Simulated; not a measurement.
Computed with an electronic-structure code (plane waves, PAW, 500 eV cutoff): r²SCAN, scalar-relativistic, no spin polarisation, Γ-centred 8×8×8 mesh, 0.05 eV Gaussian smearing; PAW files: the program's generated set soft_2.

A compound XSi2 has these computed properties.

* Space group: Cmcm (No. 63)
* Conventional cell: a = 3.645 Å, b = 14.623 Å, c = 3.647 Å, α = 90.00°, β = 90.00°, γ = 90.00°
* Volume: 16.20 Å³/atom
* Band gap: zero (metallic)
* Density of states at the Fermi level: about 0.2 states/(eV·atom)
* Bader charges: X 1.45; Si -0.89, -0.57 e
* f electrons (orthogonalised atomic orbitals): X 13.99
* Formation energy from the elements (0 K, uncorrected): -0.56 eV/atom
* Bulk modulus (Birch–Murnaghan): 130 GPa

Sites: X on 4c, Si on 4c, Si on 4c.

Problem. Which element is X?
A. Hf
B. Yb
C. Ta
D. Lu

Solution. A. X is Hf, so the compound is HfSi2.

The start was a prototype's sites filled with these elements; the Crystallography Open Database holds the compound in this structure.

These numbers lack spin–orbit coupling.

Wall times with 6 atoms in the input, where recorded: r2SCAN single point, 66 s; r2SCAN fixed-volume relaxation (5 runs), 62 to 89 s each. They ran on 4 threads of Arm Neoverse V2. The times give a sense of scale, and aren't a controlled comparison. The hosts were shared, so the times are rough. The program was a development build.
